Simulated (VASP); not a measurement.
# AlAs in VASP: one cell, several levels of theory

Aim: gap, levels, forces and stress of AlAs built on the zincblende prototype, under +1.0 % biaxial strain in x and y, free along z at fixed geometry. Runs: PBE, r2SCAN. The results are then set beside those of the unnamed code for the same cell.

Code: VASP 6.6.1. PAW datasets, plane waves. Calculated at 0 K for a non-magnetic cell.

**1. The system as given**

The cell comes from an earlier relaxation with r2SCAN in another program, then strained, with the atoms relaxed again.

It is tetragonal, I-4m2 (No. 119); conventional cell a = 4.055 Å, c = 5.623 Å, 23.12 Å³ an atom. Al has 4 As at 2.47 Å; As has 4 Al at 2.47 Å.

The structure in full:

Space group I-4m2 (No. 119). a = 4.055 Å, b = 4.055 Å, c = 5.623 Å, α = 90.00°, β = 90.00°, γ = 90.00°
```json
{"atom": "Al", "site": "2a", "symmetry": "-4m2", "x": "0.0000", "y": "0.0000", "z": "0.0000"}
{"atom": "As", "site": "2c", "symmetry": "-4m2", "x": "0.0000", "y": "0.5000", "z": "0.2500"}
```

**2. Single point with PBE**

The input, INCAR:

```
ENCUT = 520.000000
SIGMA = 0.020000
EDIFF = 1.00e-07
GGA = PE
PREC = Accurate
IBRION = -1
ISIF = 2
ISMEAR = -1
NBANDS = 11
NELM = 120
NSW = 0
LASPH = .TRUE.
LCHARG = .FALSE.
LWAVE = .FALSE.
LREAL = .FALSE.
```

The input, KPOINTS:

```
KPOINTS created by Atomic Simulation Environment
0
Gamma
8 8 8
0 0 0
```

The input, KPOINTS_OPT:

```
special points
6
Reciprocal
0.0000000000 0.0000000000 0.0000000000 1
-0.5000000000 -0.5000000000 0.0000000000 1
-0.3750000000 -0.3750000000 0.2500000000 1
-0.3750000000 0.0000000000 0.3750000000 1
0.0000000000 0.0000000000 0.5000000000 1
-0.5000000000 -0.2500000000 0.2500000000 1
```

The input, POSCAR:

```
Al As
 1.0000000000000000
     0.0000000000000000    2.8673138841000001    2.8117172128000001
     2.8673138841000001    0.0000000000000000    2.8117172128000001
     2.8673138841000001    2.8673138841000001    0.0000000000000000
 Al  As
   1   1
Cartesian
  0.0000000000000000  0.0000000000000000  0.0000000000000000
  1.4336569420499998  1.4336569420499998  1.4058586063999998
```

Potentials: the recommended PBE PAW datasets, 8 valence electrons in the neutral cell.

On the command line:

```
mpirun -np 1 vasp_std
```

Standard output, without the iteration lines:

```text
POSCAR found type information on POSCAR AlAs
 POSCAR found :  2 types and       2 ions
 LDA part: xc-table for (Slater+PW92), standard interpolation
 POSCAR, INCAR and KPOINTS ok, starting setup
 FFT: planning ... GRIDC
 FFT: planning ... GRID_SOFT
 FFT: planning ... GRID
 WAVECAR not read
 entering main loop
 Start KPOINTS_OPT (optional k-point list driver)
k-point batch [1-6\6]
```

OSZICAR:

```text
N       E                     dE             d eps       ncg     rms          rms(c)
DAV:   1     0.140156233944E+02    0.14016E+02   -0.29015E+03  1298   0.538E+02
DAV:   2    -0.856169662612E+01   -0.22577E+02   -0.21622E+02  1618   0.867E+01
DAV:   3    -0.959341771042E+01   -0.10317E+01   -0.10297E+01  1664   0.186E+01
DAV:   4    -0.960101827580E+01   -0.76006E-02   -0.76001E-02  1521   0.185E+00
DAV:   5    -0.960116746470E+01   -0.14919E-03   -0.14919E-03  1596   0.255E-01    0.317E+00
DAV:   6    -0.941351987850E+01    0.18765E+00   -0.33897E-01  1454   0.209E+00    0.183E+00
DAV:   7    -0.938179156666E+01    0.31728E-01   -0.16458E-01  1508   0.159E+00    0.676E-01
DAV:   8    -0.938238082358E+01   -0.58926E-03   -0.11162E-02  1436   0.491E-01    0.110E-01
DAV:   9    -0.938249034054E+01   -0.10952E-03   -0.41522E-04  1586   0.116E-01    0.618E-02
DAV:  10    -0.938262786309E+01   -0.13752E-03   -0.18604E-04  1449   0.726E-02    0.717E-03
DAV:  11    -0.938263151230E+01   -0.36492E-05   -0.20816E-05  1569   0.194E-02    0.565E-03
DAV:  12    -0.938263149826E+01    0.14039E-07   -0.20640E-06  1518   0.699E-03    0.176E-03
DAV:  13    -0.938263169676E+01   -0.19850E-06   -0.17766E-07  1568   0.224E-03    0.145E-03
DAV:  14    -0.938263168408E+01    0.12683E-07   -0.30324E-08   812   0.767E-04
   1 F= -.93826317E+01 E0= -.93826317E+01  d E =-.139928E-10
       N       E                     dE             ncg
DAV:   1     0.905888465521E+03   -0.12400E+04      132
DAV:   2     0.771263351239E+03   -0.13463E+03      201
DAV:   3     0.766548034664E+03   -0.47153E+01      178
DAV:   4     0.766514006425E+03   -0.34028E-01      170
DAV:   5     0.766513315988E+03   -0.69044E-03      150
DAV:   6     0.766513294581E+03   -0.21407E-04      178
DAV:   7     0.766513293986E+03   -0.59560E-06      158
DAV:   8     0.766513293964E+03   -0.21570E-07      149
```

The lines after F= are the extra pass for the points of KPOINTS_OPT, at fixed density; their E is not a total energy.

From OUTCAR:

```text
k-points           NKPTS =     59   k-points in BZ     NKDIM =     59   number of bands    NBANDS=     11

   NELECT =       8.0000    total number of electrons

   dimension x,y,z NGX =    30 NGY =   30 NGZ =   30
   dimension x,y,z NGXF=    60 NGYF=   60 NGZF=   60

  energy-cutoff  :      520.00
  volume of cell :       46.23
      direct lattice vectors                 reciprocal lattice vectors
     0.000000000  2.867313884  2.811717213    -0.174379234  0.174379234  0.177827271
     2.867313884  0.000000000  2.811717213     0.174379234 -0.174379234  0.177827271
     2.867313884  2.867313884  0.000000000     0.174379234  0.174379234 -0.177827271

 k-points in reciprocal lattice and weights: KPOINTS created by Atomic Simulation Env
   0.00000000  0.00000000  0.00000000       0.002
   0.12500000  0.00000000  0.00000000       0.016
   0.25000000  0.00000000  0.00000000       0.016
   0.37500000 -0.00000000  0.00000000       0.016
   0.50000000  0.00000000  0.00000000       0.008
   0.12500000  0.12500000  0.00000000       0.004
   0.25000000  0.12500000  0.00000000       0.016
   0.37500000  0.12500000  0.00000000       0.016
[... 51 more k-points ...]

 E-fermi :   4.1597

 k-point     1 :       0.0000    0.0000    0.0000
  band No.  band energies     occupation
      1      -8.0302      2.00000
      2       3.6968      2.00000
      3       3.6968      2.00000
      4       3.7891      2.00000
      5       5.6327      0.00000
      6       7.9615      0.00000
      7       7.9940      0.00000
      8       7.9940      0.00000
      9      12.4942      0.00000
     10      12.5267      0.00000
     11      12.8688      0.00000

 k-point     2 :       0.1250    0.0000    0.0000
  band No.  band energies     occupation
      1      -7.8810      2.00000
      2       2.3021      2.00000
      3       3.5300      2.00000
      4       3.6095      2.00000
      5       6.4068      0.00000
      6       8.2338      0.00000
      7       8.2658      0.00000
      8       8.3816      0.00000
      9      11.9797      0.00000
     10      12.2316      0.00000
     11      13.2173      0.00000

 k-point     3 :       0.2500    0.0000    0.0000
  band No.  band energies     occupation
      1      -7.4678      2.00000
      2       0.3760      2.00000
      3       3.2001      2.00000
      4       3.3135      2.00000
      5       6.2592      0.00000
      6       8.5681      0.00000
      7       8.6354      0.00000
      8      10.0689      0.00000
      9      11.9675      0.00000
     10      12.0346      0.00000
     11      13.0831      0.00000

 k-point     4 :       0.3750   -0.0000    0.0000
  band No.  band energies     occupation
      1      -6.9357      2.00000
      2      -1.1401      2.00000
      3       2.9358      2.00000
      4       3.0774      2.00000
      5       5.9200      0.00000
      6       8.4336      0.00000
      7       8.5799      0.00000
      8      11.3798      0.00000
      9      13.1504      0.00000
     10      13.3200      0.00000
     11      13.4238      0.00000

 k-point     5 :       0.5000    0.0000    0.0000
  band No.  band energies     occupation
      1      -6.6532      2.00000
      2      -1.7596      2.00000
      3       2.8395      2.00000
      4       2.9917      2.00000
      5       5.7908      0.00000
      6       8.3169      0.00000
      7       8.4793      0.00000
      8      11.4447      0.00000
      9      14.7095      0.00000
     10      15.1634      0.00000
     11      15.2890      0.00000

 k-point     6 :       0.1250    0.1250    0.0000
  band No.  band energies     occupation
      1      -7.8264      2.00000
      2       2.3845      2.00000
      3       3.1968      2.00000
      4       3.1968      2.00000
      5       7.0653      0.00000
      6       7.3171      0.00000
      7       8.7879      0.00000
      8       8.7879      0.00000
      9      11.2938      0.00000
     10      12.8048      0.00000
     11      13.6225      0.00000

 k-point     7 :       0.2500    0.1250    0.0000
  band No.  band energies     occupation
      1      -7.4949      2.00000
      2       0.8773      2.00000
      3       2.8058      2.00000
      4       2.9032      2.00000
      5       6.9814      0.00000
      6       7.7702      0.00000
      7       9.3633      0.00000
      8       9.4023      0.00000
      9      11.3228      0.00000
     10      12.9324      0.00000
     11      14.2885      0.00000

 k-point     8 :       0.3750    0.1250    0.0000
  band No.  band energies     occupation
      1      -6.9873      2.00000
      2      -0.6756      2.00000
      3       2.4787      2.00000
      4       2.5733      2.00000
      5       6.6807      0.00000
      6       8.3132      0.00000
      7       9.2851      0.00000
      8       9.8273      0.00000
      9      12.8315      0.00000
     10      14.0382      0.00000
     11      14.1514      0.00000

 k-point     9 :       0.5000    0.1250    0.0000
  band No.  band energies     occupation
      1      -6.5885      2.00000
      2      -1.5816      2.00000
      3       2.1255      2.00000
      4       2.5737      2.00000
      5       6.5282      0.00000
      6       8.2722      0.00000
      7       8.9525      0.00000
      8      11.3730      0.00000
      9      13.1120      0.00000
     10      15.1236      0.00000
     11      15.3281      0.00000

 k-point    10 :      -0.3750    0.1250    0.0000
  band No.  band energies     occupation
      1      -6.6952      2.00000
      2      -1.3642      2.00000
      3       1.9902      2.00000
      4       2.7997      2.00000
      5       6.6295      0.00000
      6       8.3880      0.00000
      7       8.7797      0.00000
      8      11.6486      0.00000
      9      12.8430      0.00000
     10      13.5521      0.00000
     11      14.9888      0.00000

 k-point    11 :      -0.2500    0.1250    0.0000
  band No.  band energies     occupation
      1      -7.1838      2.00000
      2      -0.1837      2.00000
      3       2.1547      2.00000
      4       3.1741      2.00000
      5       6.9352      0.00000
      6       8.6377      0.00000
      7       8.7085      0.00000
      8      10.1462      0.00000
      9      11.2921      0.00000
     10      13.4208      0.00000
     11      14.6172      0.00000

[... the tables of k-points 12 to 59 left out ...]

  Total        0.2753960      0.2753960      0.5703803      0.0000000      0.0000000      0.0000000
  in kB        9.5436860      9.5436860     19.7661916      0.0000000      0.0000000      0.0000000
  external PRESSURE =      12.9511879 kB  Pullay stress =       0.0000000 kB

 POSITION                                       TOTAL-FORCE (eV/Angst)
 -----------------------------------------------------------------------------------
      0.00000      0.00000      0.00000        -0.000000     -0.000000     -0.000000
      1.43366      1.43366      1.40586         0.000000      0.000000      0.000000
 -----------------------------------------------------------------------------------
    total drift:                               -0.000000     -0.000000     -0.000000

  FREE ENERGIE OF THE ION-ELECTRON SYSTEM (eV)
  ---------------------------------------------------
  free  energy   TOTEN  =        -9.3826316841 eV

  energy  without entropy=       -9.3826316841  energy(sigma->0) =       -9.38263168
```

Hardware: 1 MPI rank of Intel Xeon Platinum 8488C, shared host.

The levels at the points of KPOINTS_OPT are read from vasprun.xml.

Near the gap, in eV above the top of the last filled band v; c is the band after it:

| point | v−1 | v | c | c+1 |
| --- | --- | --- | --- | --- |
| Γ | -0.09 | 0.00 | 1.84 | 4.17 |
| X | -2.28 | -2.28 | 1.35 | 2.11 |
| U | -3.40 | -1.92 | 2.09 | 4.71 |
| K | -3.40 | -1.78 | 2.23 | 4.95 |
| L | -0.95 | -0.80 | 2.00 | 4.53 |
| W | -3.16 | -2.82 | 4.19 | 5.39 |

Gap with PBE: 1.35 eV, valence top at Γ, conduction bottom at X. Least direct gap: 1.84 eV. The pressure is 1.30 GPa; the forces vanish within 0.01 eV/Å.

(Part 1 of 2 ends here.)

Wall times with 2 atoms in the input: PBE single point, 32 s; r2SCAN single point, 1.8 min. They ran on one MPI rank of Intel Xeon Platinum 8488C. The times give a sense of scale, and aren't a controlled comparison. The machines were shared with other jobs, which can slow a run.
